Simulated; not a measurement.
Kick test of a cell of Cd

The cell was found from a structure generator's guess, not taken from experiment.

The calculation used an electronic-structure code, DFT PBE, scalar-relativistic, plane waves, PAW. Cutoff 420 eV; k points 22×22×22 on the computed 1-atom cell (Γ-centred); Gaussian smearing, width 0.10 eV; no spin polarisation.

The cell below (1 atom, space group Fm-3m (No. 225)) is relaxed within its symmetry.

```
Cd
1.0
     0.00000    2.25212    2.25212
     2.25212    0.00000    2.25212
     2.25212    2.25212    0.00000
Cd
1
Direct
  0.00000 0.00000 0.00000
```

For the test a repeat of it with 4 atoms (edges 3.18, 5.52, 5.52 Å) was strained at random (σ = 1.5 % a component), the atoms were moved at random (σ = 0.05 Å), and all was relaxed again on a coarse 6×4×4 mesh (in the run’s order of axes) with 0.20 eV smearing, with no symmetry imposed.

Question: What happens?

Answer: It doesn't return. The energy falls by 18 meV/atom on that mesh, the volume changes by 1.2 %, and the end has space group Immm (No. 71) at a loose tolerance. Relaxed again on a 24×24×24 mesh with 0.10 eV smearing, the new structure lies 8 meV/atom below the first (mesh in the axes of the run's cell; the cell below is made exact in the group named). Space group Immm (No. 71), orthorhombic, a = 2.950 Å, b = 3.909 Å, c = 4.041 Å. Cd is surrounded by 2 Cd at 2.95 Å and 8 Cd at 3.17 Å.

```cif
data_structure
_symmetry_space_group_name_H-M 'Immm'
_symmetry_Int_Tables_number 71
_cell_length_a 2.9497
_cell_length_b 3.9085
_cell_length_c 4.0405
_cell_angle_alpha 90.000
_cell_angle_beta 90.000
_cell_angle_gamma 90.000
_cell_volume 46.58
loop_
_atom_site_label
_atom_site_type_symbol
_atom_site_symmetry_multiplicity
_atom_site_Wyckoff_symbol
_atom_site_fract_x
_atom_site_fract_y
_atom_site_fract_z
_atom_site_occupancy
Cd1 Cd 2 c 0.00000 0.00000 0.50000 1
```

Wall times, where recorded: PBE single point (4 atoms), 5.4 s; PBE cell relaxation (3 runs), 19 s to 10 min each. They ran on one thread of Arm Neoverse V1. Launch command: `dft run input.yaml --threads 1 --pin off --max-ram 2560MiB --backend cpu --events-out ev --progress --plain --runs-dir out`. This isn't a like-for-like benchmark. The hosts were shared, and the program was a development build.
